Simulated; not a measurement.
Start of a relaxation of Cs3N:

```
Cs N
1.0
     8.60631    0.00000    0.00000
    -4.30316    7.45328    0.00000
     0.00000    0.00000    6.94630
Cs N
6 2
Direct
  0.16954 0.33909 0.25000
  0.16954 0.83046 0.25000
  0.66091 0.83046 0.25000
  0.83046 0.66091 0.75000
  0.83046 0.16954 0.75000
  0.33909 0.16954 0.75000
  0.33333 0.66667 0.75000
  0.66667 0.33333 0.25000
```

Theory: DFT PBE, scalar-relativistic, plane waves, PAW. Cutoff 420 eV, Gaussian smearing, Γ-centred meshes. Cell and atoms relax first on a coarse mesh, the cell is then made exact in the group found at 0.06 to 0.08 Å, and last on a converged mesh; the steps can't lower the symmetry of their start. No spin polarisation.

A guess keeps its type if space group and coordination stay and the shape of the cell changes little (axis ratios within about 15 %, angles within 6°); the volume may change.

Task: Will the relaxed cell still be of the starting type?

Result: It doesn't keep its type. The symmetry stays P6_3/mmc (No. 194). The volume per atom grows by 11.8 %, from 55.7 to 62.3 Å³. The shortest distance goes from 4.23 Å (Cs–Cs) to 2.96 Å (Cs–N). The ratio c/a of the conventional cell changes by a factor of 0.42. Counting neighbours within 15 % of an atom's shortest distance, the start has Cs 12, N 12 and the end Cs 2, N 6. In detail, at the end Cs has 2 N at 2.96 Å, 2 Cs at 3.76 Å, 2 Cs at 4.02 Å and 4 Cs at 5.15 Å; N is surrounded by 6 Cs at 2.96 Å.

```
Cs N
1.0
    11.96353    0.00000    0.00000
    -5.98176   10.36072    0.00000
     0.00000    0.00000    4.01800
Cs N
6 2
Cartesian
  0.0000 4.7372 1.0045
  -1.8792 7.9921 1.0045
  1.8792 7.9921 1.0045
  5.9818 5.6235 3.0135
  7.8610 2.3686 3.0135
  4.1026 2.3686 3.0135
  0.0000 6.9071 3.0135
  5.9818 3.4536 1.0045
```

The zero of energy is the elements' standard structures at the same level (N₂ as a molecule); no fitted shifts are applied.

Task: At what energy does it end?

Result: +0.49 eV/atom. It can't be a ground state, since the elements alone are lower.

The last run used a 3×3×8 mesh (in the run's order of axes) for its 8-atom cell and Gaussian smearing of 0.10 eV. A later test with randomly moved atoms ended 7 meV/atom lower on a coarse mesh, in P-1 at a loose tolerance, which is no clear verdict on its stability. Another cell of the same search, in P6_3/mcm, lies 54 meV/atom lower, so this cell isn't the stable form at this level.

Wall time of the runs with 8 atoms in the input, where recorded: PBE single point (2 runs), 13 s each; PBE cell relaxation (4 runs), 21 s to 2 min each. They ran on one thread of AMD EPYC 9R45 (Zen 5). Launch command: `dft run input.yaml --threads 1 --pin off --max-ram 2560MiB --backend cpu --events-out ev --progress --plain --runs-dir out`. This isn't a like-for-like benchmark. The hosts were shared with other jobs. The program was a development build.
